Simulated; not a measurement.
# Dielectric response of ZnSe (110) films, part 3 of 7

Wanted: ε of zincblende ZnSe (110) by finite fields on slabs, and the band edges against the vacuum where run.

Plane-wave DFT, PBE, built-in PAW (the session's first sound run).

So far, gap on the k-mesh (eV): step 2 (relaxing the film, 10 atoms, units 5) 1.72; step 5 (applied field, field -0.05 V/Å) 1.72; step 7 (field 0.05 V/Å, other threshold, other force threshold) 1.72; step 8 (field -0.05 V/Å, other threshold, other force threshold) 1.72; step 10 (12 atoms, units 6) 1.65.

### 11. Single point on the relaxed film, 12 atoms, units 6

The next thickness, treated alike, so that differences show the interior and the faces cancel.

Contents of input.yaml:

```yaml
crystal:
  lattice:
    - [4.00929545, 0.0, 0.0]
    - [0.0, 5.67, 0.0]
    - [0.0, 0.0, 28.0232386233]
  atoms:
    - { symbol: Zn, position: [0.5, 0.5549351197, 0.3353442774] }
    - { symbol: Se, position: [0.0, 0.7560075152, 0.3111420205] }
    - { symbol: Zn, position: [0.0, -0.0199735068, 0.3861304159] }
    - { symbol: Se, position: [0.5, 0.2350226168, 0.3923415209] }
    - { symbol: Zn, position: [0.5, 0.4845865847, 0.4657086122] }
    - { symbol: Se, position: [0.0, 0.7394216668, 0.4617741198] }
    - { symbol: Zn, position: [0.0, -0.0154134154, 0.5342913876] }
    - { symbol: Se, position: [0.5, 0.2394216671, 0.5382258803] }
    - { symbol: Zn, position: [0.5, 0.4800264949, 0.6138695839] }
    - { symbol: Se, position: [0.0, 0.7350226183, 0.6076584793] }
    - { symbol: Zn, position: [0.0, 0.0549351215, 0.6646557226] }
    - { symbol: Se, position: [0.5, 0.2560075171, 0.6888579795] }
kpoints:
  mp_grid: { grid: [8, 6, 1] }
hamiltonian:
  xc: pbe
scf:
  occupations: { method: fixed }
  convergence: { dr2_threshold: 1.0e-09 }
efield:
  axis: 3
  dipole_correction: true
  ramp_position: 0.97
  ramp_width: 0.06
output:
  eigenvalues: true
  write_potential: true
  write_density: true
  volumetric_format: npy
  elf: true
```

The run is started by

```console
dft run input.yaml --threads 16 --pin off --max-ram 32768MiB --backend cpu --events-out ev --progress --plain --runs-dir out
```

Numbers of over 12 decimals in the logs are rounded to 6 here.

What it wrote:

```text
[...]
Crystal: 12 atoms, lattice volume = 637.044 Å³
Basis set: ecut = 420 eV, 12523 PW (Γ)
Bands: 101, of which v1, the nominal top of the filled ones, is band 84 counted from 1 (83 counted from 0)
Symmetry: 2 space group operations
k-points: 20 of 48 (time reversal used)
[...]
k-point 1: bands = [... 80 lower, -0.7799, -0.6869, -0.5770, -0.4773, 1.8210, 2.2451, 2.7900, 2.8540, ... 13 higher]
  k-point 2: bands = [... 80 lower, -0.8916, -0.8877, -0.8641, -0.8465, 2.4000, 2.4952, 2.7146, 2.7184, ... 13 higher]
  k-point 19: bands = [... 80 lower, -1.4021, -1.4021, -1.1292, -1.1292, 2.4172, 2.4172, 3.5321, 3.5321, ... 13 higher]
[key lines of the parts left out:]
SCF converged after 10 iterations
Free energy (F): -52736.321089 eV
Fermi energy:    -0.309461 eV
Dipole field:    D = 0.000000 V/Å  (p = 0.000000 e·Å, saw-weighted, corrected)
Work function:   Φ+ = 5.6175 eV   Φ− = 5.6175 eV
```

Wall time 13 s (16 threads of Arm Neoverse V2, shared host); peak memory 4.8 GiB; 3.4 min of CPU time.

The gap is 1.65 eV, with the valence edge 5.62 eV and the conduction edge 3.97 eV under the upper vacuum level.

### 12. Atoms held, 12 atoms, units 6, field 0.05 V/Å

input.yaml, as its differences from that of step 11:

```diff
@@ -24,3 +24,3 @@
   occupations: { method: fixed }
-  convergence: { dr2_threshold: 1.0e-09 }
+  convergence: { dr2_threshold: 1.0e-10 }
 efield:
@@ -30,4 +30,4 @@
   ramp_width: 0.06
+  amplitude: 0.05
 output:
-  eigenvalues: true
   write_potential: true
@@ -35,2 +35 @@
   volumetric_format: npy
-  elf: true
```

What it wrote:

```text
[...]
Crystal: 12 atoms, lattice volume = 637.044 Å³
Basis set: ecut = 420 eV, 12523 PW (Γ)
Bands: 101, of which v1, the nominal top of the filled ones, is band 84 counted from 1 (83 counted from 0)
Symmetry: 2 space group operations
k-points: 20 of 48 (time reversal used)
[...]
k-point 0: bands = [... 80 lower, -0.7429, -0.5934, -0.4692, -0.3072, 1.3381, 2.2085, 2.7863, 3.0000, ... 13 higher]
  k-point 1: bands = [... 80 lower, -0.7805, -0.6855, -0.5796, -0.4737, 1.8195, 2.2453, 2.7879, 2.8554, ... 13 higher]
  k-point 2: bands = [... 80 lower, -0.9022, -0.8957, -0.8478, -0.8414, 2.3973, 2.4930, 2.7090, 2.7273, ... 13 higher]
  k-point 19: bands = [... 80 lower, -1.4194, -1.3841, -1.1504, -1.1074, 2.4026, 2.4308, 3.5299, 3.5343, ... 13 higher]
[key lines of the parts left out:]
SCF converged after 15 iterations
Free energy (F): -52736.322818 eV
Fermi energy:    -0.307203 eV
Dipole field:    D = 0.019648 V/Å  (p = 0.069170 e·Å, saw-weighted, corrected)
```

Run time: 15 s. Hardware: 16 threads; peak memory 4.8 GiB; 4 min of CPU time.

The dipole is 0.0692 e·Å, and the gap on the mesh 1.645 eV.

### 13. Single point, 12 atoms, units 6, field -0.05 V/Å

input.yaml, as its differences from that of step 12:

```diff
@@ -30,3 +30,3 @@
   ramp_width: 0.06
-  amplitude: 0.05
+  amplitude: -0.05
 output:
```

What it wrote:

```text
[...]
Crystal: 12 atoms, lattice volume = 637.044 Å³
Basis set: ecut = 420 eV, 12523 PW (Γ)
Bands: 101, of which v1, the nominal top of the filled ones, is band 84 counted from 1 (83 counted from 0)
Symmetry: 2 space group operations
k-points: 20 of 48 (time reversal used)
[...]
k-point 0: bands = [... 80 lower, -0.7429, -0.5934, -0.4692, -0.3072, 1.3381, 2.2085, 2.7863, 3.0000, ... 13 higher]
  k-point 1: bands = [... 80 lower, -0.7805, -0.6855, -0.5796, -0.4737, 1.8195, 2.2453, 2.7879, 2.8554, ... 13 higher]
  k-point 2: bands = [... 80 lower, -0.9022, -0.8957, -0.8478, -0.8414, 2.3973, 2.4930, 2.7090, 2.7272, ... 13 higher]
  k-point 19: bands = [... 80 lower, -1.4194, -1.3841, -1.1504, -1.1074, 2.4026, 2.4308, 3.5298, 3.5343, ... 13 higher]
[key lines of the parts left out:]
SCF converged after 15 iterations
Free energy (F): -52736.322818 eV
Fermi energy:    -0.307203 eV
Dipole field:    D = -0.019646 V/Å  (p = -0.069163 e·Å, saw-weighted, corrected)
```

Run time: 15 s. Hardware: 16 threads; peak memory 4.8 GiB.

The dipole is -0.0692 e·Å, and the gap on the mesh 1.645 eV.

### 14. Response with the atoms held, 12 atoms, units 6

This step: plane-wave DFT, PBE, built-in PAW; response to a field along the normal, atoms held.

Local field over the applied field, running mean. From the potentials at -0.05 and 0.05 V/Å; running mean over 2.005 Å, taken twice. The local field over applied field by z:

| z (Å) | local field over applied field |
| --- | --- |
| 4.0 | 0.999 |
| 4.5 | 0.997 |
| 5.0 | 0.992 |
| 5.5 | 0.977 |
| 6.0 | 0.942 |
| 6.5 | 0.874 |
| 7.0 | 0.767 |
| 7.5 | 0.626 |
| 8.0 | 0.470 |
| 8.5 | 0.328 |
| 9.0 | 0.223 |
| 9.5 | 0.159 |
| 10.0 | 0.135 |
| 10.5 | 0.131 |
| 11.0 | 0.135 |
| 11.5 | 0.139 |
| 12.0 | 0.138 |
| 12.5 | 0.137 |
| 13.0 | 0.136 |
| 13.5 | 0.136 |
| 14.0 | 0.136 |
| 14.5 | 0.136 |
| 15.0 | 0.136 |
| 15.5 | 0.137 |
| 16.0 | 0.138 |
| 16.5 | 0.139 |
| 17.0 | 0.135 |
| 17.5 | 0.131 |
| 18.0 | 0.134 |
| 18.5 | 0.157 |
| 19.0 | 0.219 |
| 19.5 | 0.323 |
| 20.0 | 0.463 |
| 20.5 | 0.619 |
| 21.0 | 0.761 |
| 21.5 | 0.870 |
| 22.0 | 0.940 |
| 22.5 | 0.976 |
| 23.0 | 0.991 |
| 23.5 | 0.997 |

The induced dipole is that of a conductor 11.01 Å thick.

### 15. Relaxation, 16 atoms, units 8

This step: plane-wave DFT, PBE, built-in PAW.

System of this step: ZnSe (110), 8 units. The cell holds 16 atoms: 8 Zn and 8 Se. Cell: a = 4.009 Å, b = 5.670 Å, c = 32.033 Å, α = 90.0°, β = 90.0°, γ = 90.0°. It derives from ZnSe (zincblende ZnSe). Vacuum lies along c.

The next thickness, treated alike, so that differences show the interior and the faces cancel.

Contents of input.yaml:

```yaml
crystal:
  lattice:
    - [4.00929545, 0.0, 0.0]
    - [0.0, 5.67, 0.0]
    - [0.0, 0.0, 32.0325340726]
  atoms:
    - { symbol: Zn, position: [0.5, 0.5, 0.2809643464] }
    - { symbol: Se, position: [0.0, 0.75, 0.2809643464] }
    - { symbol: Zn, position: [0.0, 0.0, 0.3435459617] }
    - { symbol: Se, position: [0.5, 0.25, 0.3435459617] }
    - { symbol: Zn, position: [0.5, 0.5, 0.406127577] }
    - { symbol: Se, position: [0.0, 0.75, 0.406127577] }
    - { symbol: Zn, position: [0.0, 0.0, 0.4687091923] }
    - { symbol: Se, position: [0.5, 0.25, 0.4687091923] }
    - { symbol: Zn, position: [0.5, 0.5, 0.5312908077] }
    - { symbol: Se, position: [0.0, 0.75, 0.5312908077] }
    - { symbol: Zn, position: [0.0, 0.0, 0.593872423] }
    - { symbol: Se, position: [0.5, 0.25, 0.593872423] }
    - { symbol: Zn, position: [0.5, 0.5, 0.6564540383] }
    - { symbol: Se, position: [0.0, 0.75, 0.6564540383] }
    - { symbol: Zn, position: [0.0, 0.0, 0.7190356536] }
    - { symbol: Se, position: [0.5, 0.25, 0.7190356536] }
kpoints:
  mp_grid: { grid: [8, 6, 1] }
hamiltonian:
  xc: pbe
scf:
  occupations: { method: fixed }
  convergence: { dr2_threshold: 1.0e-09 }
efield:
  axis: 3
  dipole_correction: true
  ramp_position: 0.97
  ramp_width: 0.06
relax:
  f_tol: 0.003
  max_steps: 100
output:
  write_potential: true
  write_density: true
  volumetric_format: npy
```

What it wrote:

```text
[...]
Crystal: 16 atoms, lattice volume = 728.186 Å³
Basis set: ecut = 420 eV, 14281 PW (Γ), exchange–correlation on 54×80×432 points (8 copies of the dense FFT grid, shifted against one another)
Bands: 135, of which v1, the nominal top of the filled ones, is band 112 counted from 1 (111 counted from 0)
Symmetry: 2 space group operations
[...]
- { symbol: Zn, position: [2.1491143687709787e-18, -0.011355, 0.594285] }
    - { symbol: Se, position: [0.5, 0.243386, 0.596847] }
    - { symbol: Zn, position: [0.5, 0.482905, 0.663126] }
    - { symbol: Se, position: [3.3801411215363055e-18, 0.738257, 0.658186] }
    - { symbol: Zn, position: [-1.8985612089583986e-17, 0.058383, 0.707966] }
    - { symbol: Se, position: [0.5, 0.259980, 0.728895] }
[key lines of the parts left out:]
SCF converged after 6 iterations
Free energy (F): -70315.383053 eV
Fermi energy:    0.585384 eV
Dipole field:    D = 0.000000 V/Å  (p = 0.000000 e·Å, saw-weighted, corrected)
Work function:   Φ+ = 5.6036 eV   Φ− = 5.6036 eV
```

Run time: 98 s. Hardware: 16 threads; peak memory 7.1 GiB; 26 min of CPU time.

The steps of the relaxation:

| step | energy less that of the first step (eV) | largest force component (eV/Å) |
| --- | --- | --- |
| 1 | 0.0000 | 1.0018 |
| 2 | -0.6662 | 0.5924 |
| 3 | -0.9451 | 0.1876 |
| 4 | -0.9871 | 0.0678 |
| 5 | -0.9907 | 0.0236 |
| 6 | -0.9909 | 0.0041 |
| 7 | -0.9909 | 0.0008 |

The run keeps the 2 symmetry operations that it works with, so distortions that break them were not tested.

The atoms that moved most (Å):

| atom | dx | dy | dz | length |
| --- | --- | --- | --- | --- |
| Zn1 | 0.000 | 0.331 | 0.355 | 0.485 |
| Zn15 | 0.000 | 0.331 | -0.355 | 0.485 |
| Se2 | 0.000 | 0.057 | -0.316 | 0.321 |
| Se16 | 0.000 | 0.057 | 0.316 | 0.321 |
| Zn13 | 0.000 | -0.097 | 0.214 | 0.235 |
| Zn3 | 0.000 | -0.097 | -0.214 | 0.235 |
| Se6 | 0.000 | -0.038 | -0.095 | 0.102 |
| Se12 | 0.000 | -0.038 | 0.095 | 0.102 |

Final coordinates:

```cif
data_structure
_symmetry_space_group_name_H-M 'P 1'
_symmetry_Int_Tables_number 1
_cell_length_a 4.0093
_cell_length_b 5.6700
_cell_length_c 32.0325
_cell_angle_alpha 90.000
_cell_angle_beta 90.000
_cell_angle_gamma 90.000
_cell_volume 728.19
loop_
_atom_site_label
_atom_site_type_symbol
_atom_site_fract_x
_atom_site_fract_y
_atom_site_fract_z
_atom_site_occupancy
Zn1 Zn 0.50000 0.55838 0.29203 1
Se2 Se 0.00000 0.75998 0.27110 1
Zn3 Zn 0.00000 0.98291 0.33687 1
Se4 Se 0.50000 0.23826 0.34181 1
Zn5 Zn 0.50000 0.48864 0.40571 1
Se6 Se 0.00000 0.74339 0.40315 1
Zn7 Zn 0.00000 0.98757 0.46712 1
Se8 Se 0.50000 0.24087 0.46887 1
Zn9 Zn 0.50000 0.48757 0.53288 1
Se10 Se 0.00000 0.74087 0.53113 1
Zn11 Zn 0.00000 0.98864 0.59429 1
Se12 Se 0.50000 0.24339 0.59685 1
Zn13 Zn 0.50000 0.48291 0.66313 1
Se14 Se 0.00000 0.73826 0.65819 1
Zn15 Zn 0.00000 0.05838 0.70797 1
Se16 Se 0.50000 0.25998 0.72890 1
```

The relaxation took 7 steps and lowered the energy by 0.99 eV; the largest force on the free atoms ends at 7.8e-4 eV/Å.

The gap is 1.53 eV, with the valence edge 5.60 eV and the conduction edge 4.07 eV under the upper vacuum level.

### 16. The relaxed film, single point, 16 atoms, units 8

The next thickness, treated alike, so that differences show the interior and the faces cancel.

Contents of input.yaml:

```yaml
crystal:
  lattice:
    - [4.00929545, 0.0, 0.0]
    - [0.0, 5.67, 0.0]
    - [0.0, 0.0, 32.0325340726]
  atoms:
    - { symbol: Zn, position: [0.5, 0.5583833696, 0.2920338624] }
    - { symbol: Se, position: [0.0, 0.7599798815, 0.2711047686] }
    - { symbol: Zn, position: [0.0, -0.0170949056, 0.3368735356] }
    - { symbol: Se, position: [0.5, 0.238257456, 0.3418138093] }
    - { symbol: Zn, position: [0.5, 0.4886448188, 0.4057146825] }
    - { symbol: Se, position: [0.0, 0.7433858172, 0.4031532564] }
    - { symbol: Zn, position: [0.0, -0.0124294606, 0.467115355] }
    - { symbol: Se, position: [0.5, 0.240873021, 0.4688732892] }
    - { symbol: Zn, position: [0.5, 0.4875705391, 0.5328846455] }
    - { symbol: Se, position: [0.0, 0.7408730212, 0.5311267103] }
    - { symbol: Zn, position: [0.0, -0.0113551799, 0.594285318] }
    - { symbol: Se, position: [0.5, 0.243385818, 0.5968467429] }
    - { symbol: Zn, position: [0.5, 0.482905095, 0.6631264654] }
    - { symbol: Se, position: [0.0, 0.7382574565, 0.6581861898] }
    - { symbol: Zn, position: [0.0, 0.0583833705, 0.7079661378] }
    - { symbol: Se, position: [0.5, 0.2599798816, 0.7288952313] }
kpoints:
  mp_grid: { grid: [8, 6, 1] }
hamiltonian:
  xc: pbe
scf:
  occupations: { method: fixed }
  convergence: { dr2_threshold: 1.0e-09 }
efield:
  axis: 3
  dipole_correction: true
  ramp_position: 0.97
  ramp_width: 0.06
output:
  eigenvalues: true
  write_potential: true
  write_density: true
  volumetric_format: npy
```

What it wrote:

```text
[...]
Crystal: 16 atoms, lattice volume = 728.186 Å³
Basis set: ecut = 420 eV, 14281 PW (Γ)
Bands: 135, of which v1, the nominal top of the filled ones, is band 112 counted from 1 (111 counted from 0)
Symmetry: 2 space group operations
k-points: 20 of 48 (time reversal used)
[...]
k-point 1: bands = [... 108 lower, 0.2169, 0.2793, 0.3596, 0.4096, 2.6807, 2.9765, 3.4128, 3.6510, ... 19 higher]
  k-point 2: bands = [... 108 lower, 0.0076, 0.0081, 0.0114, 0.0613, 3.2810, 3.3505, 3.4574, 3.5961, ... 19 higher]
  k-point 19: bands = [... 108 lower, -0.4470, -0.4470, -0.2143, -0.2143, 3.2144, 3.2144, 3.9859, 3.9859, ... 19 higher]
[key lines of the parts left out:]
SCF converged after 10 iterations
Free energy (F): -70315.383563 eV
Fermi energy:    0.585400 eV
Dipole field:    D = 0.000000 V/Å  (p = 0.000001 e·Å, saw-weighted, corrected)
Work function:   Φ+ = 5.6036 eV   Φ− = 5.6036 eV
```

It took 23 s on 16 threads; peak memory 7 GiB; 6 min of CPU time.

The gap is 1.53 eV, with the valence edge 5.60 eV and the conduction edge 4.07 eV under the upper vacuum level.

### 17. Single point, 16 atoms, units 8, field 0.05 V/Å

input.yaml, as its differences from that of step 16:

```diff
@@ -28,3 +28,3 @@
   occupations: { method: fixed }
-  convergence: { dr2_threshold: 1.0e-09 }
+  convergence: { dr2_threshold: 1.0e-10 }
 efield:
@@ -34,4 +34,4 @@
   ramp_width: 0.06
+  amplitude: 0.05
 output:
-  eigenvalues: true
   write_potential: true
```

What it wrote:

```text
[...]
Crystal: 16 atoms, lattice volume = 728.186 Å³
Basis set: ecut = 420 eV, 14281 PW (Γ)
Bands: 135, of which v1, the nominal top of the filled ones, is band 112 counted from 1 (111 counted from 0)
Symmetry: 2 space group operations
k-points: 20 of 48 (time reversal used)
[...]
k-point 0: bands = [... 108 lower, 0.2981, 0.3995, 0.4932, 0.5923, 2.1170, 2.8300, 3.5528, 3.6377, ... 19 higher]
  k-point 1: bands = [... 108 lower, 0.2149, 0.2823, 0.3518, 0.4213, 2.6773, 2.9779, 3.4120, 3.6501, ... 19 higher]
  k-point 2: bands = [... 108 lower, -0.0234, 0.0006, 0.0487, 0.0718, 3.2742, 3.3477, 3.4579, 3.6003, ... 19 higher]
  k-point 19: bands = [... 108 lower, -0.4666, -0.4248, -0.2439, -0.1831, 3.1957, 3.2308, 3.9828, 3.9893, ... 19 higher]
[key lines of the parts left out:]
SCF converged after 15 iterations
Free energy (F): -70315.385846 eV
Fermi energy:    0.592336 eV
Dipole field:    D = 0.022698 V/Å  (p = 0.091340 e·Å, saw-weighted, corrected)
```

Wall time 27 s (16 threads); peak memory 7 GiB; 6.9 min of CPU time.

The dipole is 0.0913 e·Å, and the gap on the mesh 1.525 eV.

### 18. Atoms held, 16 atoms, units 8, field -0.05 V/Å

input.yaml, as its differences from that of step 17:

```diff
@@ -34,3 +34,3 @@
   ramp_width: 0.06
-  amplitude: 0.05
+  amplitude: -0.05
 output:
```

What it wrote:

```text
[...]
Crystal: 16 atoms, lattice volume = 728.186 Å³
Basis set: ecut = 420 eV, 14281 PW (Γ)
Bands: 135, of which v1, the nominal top of the filled ones, is band 112 counted from 1 (111 counted from 0)
Symmetry: 2 space group operations
k-points: 20 of 48 (time reversal used)
[...]
k-point 0: bands = [... 108 lower, 0.2981, 0.3995, 0.4932, 0.5923, 2.1170, 2.8300, 3.5528, 3.6377, ... 19 higher]
  k-point 1: bands = [... 108 lower, 0.2149, 0.2823, 0.3518, 0.4213, 2.6773, 2.9778, 3.4119, 3.6501, ... 19 higher]
  k-point 2: bands = [... 108 lower, -0.0234, 0.0006, 0.0487, 0.0718, 3.2742, 3.3477, 3.4579, 3.6003, ... 19 higher]
  k-point 19: bands = [... 108 lower, -0.4666, -0.4248, -0.2440, -0.1831, 3.1957, 3.2308, 3.9828, 3.9893, ... 19 higher]
[key lines of the parts left out:]
SCF converged after 16 iterations
Free energy (F): -70315.385846 eV
Fermi energy:    0.592334 eV
Dipole field:    D = -0.022697 V/Å  (p = -0.091338 e·Å, saw-weighted, corrected)
```

Run time: 28 s. Hardware: 16 threads; peak memory 7 GiB; 7.2 min of CPU time.

The dipole is -0.0913 e·Å, and the gap on the mesh 1.525 eV.

### 19. Response with the atoms held, 16 atoms, units 8

This step: plane-wave DFT, PBE, built-in PAW; response to a field along the normal, atoms held.

Local field over the applied field, running mean. From the potentials at -0.05 and 0.05 V/Å; running mean over 2.005 Å, taken twice. The local field over applied field by z:

| z (Å) | local field over applied field |
| --- | --- |
| 4 | 0.999 |
| 5 | 0.991 |
| 6 | 0.938 |
| 7 | 0.757 |
| 8 | 0.458 |
| 9 | 0.216 |
| 10 | 0.133 |
| 11 | 0.135 |
| 12 | 0.138 |
| 13 | 0.135 |
| 14 | 0.137 |
| 15 | 0.137 |
| 16 | 0.136 |
| 17 | 0.137 |
| 18 | 0.137 |
| 19 | 0.135 |
| 20 | 0.138 |
| 21 | 0.136 |
| 22 | 0.133 |
| 23 | 0.210 |
| 24 | 0.449 |
| 25 | 0.749 |
| 26 | 0.935 |
| 27 | 0.990 |

The induced dipole is that of a conductor 14.54 Å thick.

### 20. Relaxing in the field, 16 atoms, units 8, field 0.05 V/Å

This step: plane-wave DFT, PBE, built-in PAW.

The same pair of relaxations in the field for this thickness.

input.yaml, as its differences from that of step 18:

```diff
@@ -34,3 +34,6 @@
   ramp_width: 0.06
-  amplitude: -0.05
+  amplitude: 0.05
+relax:
+  f_tol: 0.0006
+  max_steps: 70
 output:
```

What it wrote:

```text
[...]
Crystal: 16 atoms, lattice volume = 728.186 Å³
Basis set: ecut = 420 eV, 14281 PW (Γ), exchange–correlation on 54×80×432 points (8 copies of the dense FFT grid, shifted against one another)
Bands: 135, of which v1, the nominal top of the filled ones, is band 112 counted from 1 (111 counted from 0)
Symmetry: 2 space group operations
k-points: 20 of 48 (time reversal used)
[...]
- { symbol: Se, position: [0.5, 0.240871, 0.468843] }
    - { symbol: Zn, position: [0.5, 0.487555, 0.532913] }
    - { symbol: Se, position: [0, 0.740866, 0.531098] }
    - { symbol: Zn, position: [0, -0.011337, 0.594314] }
    - { symbol: Se, position: [0.5, 0.243399, 0.596818] }
    - { symbol: Zn, position: [0.5, 0.482950, 0.663160] }
    - { symbol: Se, position: [0, 0.738301, 0.658161] }
    - { symbol: Zn, position: [0, 0.058435, 0.707999] }
    - { symbol: Se, position: [0.5, 0.260068, 0.728869] }
[key lines of the parts left out:]
SCF converged after 7 iterations
Free energy (F): -70315.385440 eV
Fermi energy:    0.588592 eV
Dipole field:    D = 0.023724 V/Å  (p = 0.095470 e·Å, saw-weighted, corrected)
```

It took 50 s on 16 threads; peak memory 7 GiB; 13 min of CPU time.

No atom moved by 0.005 Å in the relaxation.

The relaxation took 3 steps and lowered the energy by 1.0e-4 eV; the largest force on the free atoms ends at 4.5e-4 eV/Å.

The dipole is 0.0955 e·Å, and the gap on the mesh 1.529 eV.

[end of part 3 of 7]

[Logs are printed without paths, hosts, clocks, repeated set-up lines and the standing remarks that a program may print on its own settings, such as how far it seeks lower states.]

[Hosts, paths, dates, database ids (printed as entryN), source tags and the programs' standing remarks are cut or masked in the printed files.]

[Maps of the electrostatic potential energy from the program leave out the sawtooth potential of an applied field or a dipole correction, so their vacuum need not be flat; planar profiles and work functions include it.]
